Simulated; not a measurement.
**Kick test of a cell of CsI**

The cell was found from a structure generator's guess, not taken from experiment.

All numbers below come from DFT PBE, scalar-relativistic, plane waves, PAW. Cutoff 420 eV; k points 6×6×6 on the computed 2-atom cell (Γ-centred); Gaussian smearing, width 0.02 eV; no spin polarisation.

The cell below (2 atoms, space group P-6m2 (No. 187)) is relaxed within its symmetry.

```cif
data_structure
_symmetry_space_group_name_H-M 'P 1'
_symmetry_Int_Tables_number 1
_cell_length_a 5.3370
_cell_length_b 5.3370
_cell_length_c 4.8721
_cell_angle_alpha 90.000
_cell_angle_beta 90.000
_cell_angle_gamma 120.000
_cell_volume 120.18
loop_
_atom_site_label
_atom_site_type_symbol
_atom_site_fract_x
_atom_site_fract_y
_atom_site_fract_z
_atom_site_occupancy
Cs1 Cs 0.33333 0.66667 0.50000 1
I1 I 0.66667 0.33333 0.00000 1
```

For the test a repeat of it with 4 atoms (edges 4.87, 5.34, 9.24 Å) was strained at random (σ = 1.5 % a component), the atoms were moved at random (σ = 0.15 Å), and all was relaxed again on a coarse 4×4×2 mesh (in the run’s order of axes) with 0.10 eV smearing, with no symmetry imposed.

These runs have no spin–orbit coupling, which can matter for I.

Task: Is the structure stable against such a distortion?

Result: It returns, within 1 meV/atom of the unmoved cell on that mesh and with the same symmetry when read at 0.1 Å (P1 at 0.01 Å, so small strains and shifts remain). So it is stable against the distortions that fit this cell and that this random move excites. Modes that don't fit the cell aren't tested.

Wall time of the runs, where recorded: PBE single point (4 atoms), 10 s; PBE cell relaxation (2 runs, 2 to 4 atoms), 8.9 to 42 s each. They ran on one thread of AMD EPYC 7R13 (Zen 3). Launch command: `dft run input.yaml --threads 1 --pin off --max-ram 2560MiB --backend cpu --events-out ev --progress --plain --runs-dir out`. This isn't a like-for-like benchmark. The hosts were shared, and the program was a development build.
